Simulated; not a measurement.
Level of theory: DFT PBE, scalar-relativistic, plane waves, PAW. Settings: cutoff 420 eV, Γ-centred meshes spaced at most about 0.3 Å⁻¹, and about 0.25 Å⁻¹ or finer for metals (2π included), Gaussian smearing. No spin polarisation.

Each guess is relaxed in cell and atoms at zero pressure, on a coarse mesh first where it starts far from rest and then on a converged one. The steps can't lower the symmetry of the start, but it can rise. Energies are static (0 K, no zero-point motion).

Two unrelaxed guesses for Y3SiO:

A.

```
Y Si O
1.0
     4.40997    0.00000    0.00000
     0.00000    4.40997    0.00000
     0.00000    0.00000    4.40997
Y Si O
3 1 1
Direct
  0.00000 0.50000 0.50000
  0.50000 0.00000 0.50000
  0.50000 0.50000 0.00000
  0.00000 0.00000 0.00000
  0.50000 0.50000 0.50000
```

B.

```
Y Si O
1.0
     5.19691    0.00000    0.00000
    -2.59846    4.50066    0.00000
     0.00000    0.00000    4.01176
Y Si O
3 1 1
Cartesian
  2.5985 0.0000 2.0059
  -1.2992 2.2503 2.0059
  1.2992 2.2503 2.0059
  0.0000 0.0000 2.0059
  0.0000 0.0000 0.0000
```

Task: Where do they end, and which end is lower?

Result: A ends lower, by 1.27 eV/atom. A: Pm-3m at 17.2 Å³/atom → Pm-3m (antiperovskite type) at 20.3 Å³/atom; B: P6/mmm at 18.8 Å³/atom → P6/mmm at 25.4 Å³/atom. Counting Si or Y atoms around O (for each partner element, those within 1.25 times its shortest distance or 1.15 times the sum of covalent radii, where it is the nearest in units of that sum or under 1.3), the end of A has O 6 and the end of B has O 2. End of A. Conventional cell: a = 4.661 Å. Y has 2 O at 2.33 Å, 4 Si at 3.30 Å and 8 Y at 3.30 Å; around Si lie 12 Y at 3.30 Å; around O lie 6 Y at 2.33 Å. End of B. Conventional cell: a = 6.416 Å, c = 3.568 Å. Y is surrounded by 2 Si at 3.21 Å, 4 Y at 3.21 Å, 2 Y at 3.57 Å and 4 O at 3.67 Å; around Si lie 2 O at 1.78 Å and 6 Y at 3.21 Å; O has 2 Si at 1.78 Å, 2 O at 3.57 Å and 12 Y at 3.67 Å.

Cells without such a test can be saddle points. Shaken at random and relaxed again, the end of A came back. A magnetic state wasn't ruled out in cells without spin, among them Pm-3m, P6/mmm.
